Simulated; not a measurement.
Level of theory: DFT PBE, scalar-relativistic, plane waves, PAW. All cells share a 420 eV cutoff and Γ-centred k meshes spaced at most about 0.3 Å⁻¹ (about 0.25 or finer for metals, 2π included). Spin is collinear in cells that carry moments; the others ran without spin or lost their moments.

Temperature and zero-point effects are left out.

Two relaxed structures of Na2Al2O:

A. (parallel moments up to 0.4 μB)

```
CELL_PARAMETERS angstrom
-1.76209 1.76209 8.83098
1.76209 -1.76209 8.83098
1.76209 1.76209 -8.83098
ATOMIC_POSITIONS crystal
Na 0.57010 0.57010 0.00000
Na 0.42990 0.42990 0.00000
Al 0.25000 0.75000 0.50000
Al 0.75000 0.25000 0.50000
O 0.00000 0.00000 0.00000
```

B. (no moments)

```
CELL_PARAMETERS angstrom
2.14774 1.24000 6.89055
-2.14774 1.24000 6.89055
0.00000 -2.48000 6.89055
ATOMIC_POSITIONS crystal
Na 0.61158 0.61158 0.61158
Na 0.38842 0.38842 0.38842
Al 0.19122 0.19122 0.19122
Al 0.80878 0.80878 0.80878
O 0.50000 0.50000 0.50000
```

Question: Which is lower in energy, and by how much?

Answer: B is lower, by 40 meV/atom. A has space group I4/mmm (No. 139), 21.9 Å³/atom and no gap on its mesh; B has space group R-3m (No. 166), 22.0 Å³/atom and no gap. Counting Al or Na atoms around O (for each partner element, those within 1.25 times its shortest distance or 1.15 times the sum of covalent radii, where it is the nearest in units of that sum or under 1.3; the shortest distance is added where it is long for a bond), A has O 8 from 2.8 Å and B has O 2. Their magnetic states differ too. In A, Na has 1 Na at 2.48 Å, 4 O at 2.78 Å and 4 Na at 3.52 Å; around Al lie 4 Al at 2.49 Å; O has 8 Na at 2.78 Å and 4 O at 3.52 Å. In B, Na is surrounded by 1 O at 2.31 Å, 3 Al at 3.06 Å and 3 Na at 3.37 Å; Al has 3 O at 2.53 Å, 3 Al at 2.68 Å and 3 Na at 3.06 Å; around O lie 2 Na at 2.31 Å and 6 Al at 2.53 Å. Both come from invented guesses. The lowest form computed isn't among them: it has space group P-3m1 (No. 164), 17.9 Å³/atom and lies 0.31 eV/atom below the best shown.

Another magnetic order may lie lower. Cells relaxed within their symmetry can be saddle points. Some types were kept out of the candidates beforehand, so the set may lack a known form.
